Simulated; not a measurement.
An ordered 4-atom cell of AlInAs₂ on the zincblende lattice (P-4m2), relaxed with r2SCAN, was run under altered settings. All numbers are computed, without spin polarisation but where a row says otherwise.

```xyz
4
Lattice="4.1608 0.0000 0.0000 0.0000 4.1608 0.0000 0.0000 0.0000 5.8893" Properties=species:S:1:pos:R:3 pbc="T T T"
Al    0.0000    0.0000    0.0000
As    0.0000    2.0804    1.3459
In    2.0804    2.0804    2.9447
As    2.0804    0.0000    4.5434
```

The base run's other keys:
```yaml
kpoints:
  mp_grid: { grid: [4, 4, 2] }
hamiltonian:
  xc: hse06
scf:
  occupations: { method: fixed }
  n_extra_bands: 5
```

It takes 17 iterations with 1947 plane waves at 420 eV and 12 k points, and leaves a mean stress of +0.05 GPa. The gap over this mesh is 1.490 eV.

Outcomes, with energy and stress as changes against the base:
```csv
setting,outcome,ΔF (meV/atom),Δ mean stress (GPa),gap on the mesh (eV),iterations
"PBE hybrid, exx coeff -0.2, omega 0.1 1/Å",refused,–,–,–,–
"PBE hybrid, exx coeff 0.15, omega 0.1 1/Å",converged,–,+0.6,1.310,15
basis.ecutrho_ratio: 12,converged,0.0,0.0,1.490,17
scf.mixing.beta: 5.0,refused,–,–,–,–
```
A dash marks a value that wasn't obtained or can't be compared. Stress is positive in compression. The base's mesh is coarse for a hybrid, so its own values aren't converged.

- PBE hybrid, exx coeff -0.2, omega 0.1 1/Å. It is rejected at once. Error: invalid value for `hamiltonian.xc.exx.coeff`: must be finite and in (0, 1]; got -0.2
- PBE hybrid, exx coeff 0.15, omega 0.1 1/Å. That is 15 % exact exchange, screened with ω = 0.1 1/Å, against HSE06's 25 % screened at 0.208 1/Å. The mean stress moves by +0.6 GPa and the gap on the mesh by -0.180 eV (to 1.310). Totals of different functionals aren't comparable. The program warns that on this mesh the truncation of the exchange isn't bounded, so part of the change can be an error of the mesh.
- scf.mixing.beta: 5.0. It is rejected at once. Error: invalid value for `scf.mixing.beta`: must be finite and in (0, 1]; got 5

Within 1 meV an atom, 0.1 GPa and 0.005 eV of the base stay: basis.ecutrho_ratio: 12.

No spin-orbit coupling is included; it can move band edges with weight on the heavy atoms by tenths of an eV.

The stress of a hybrid is loosely converged in these runs.

The meshes of the hybrids are coarse, so their gaps aren't converged to the digits shown.
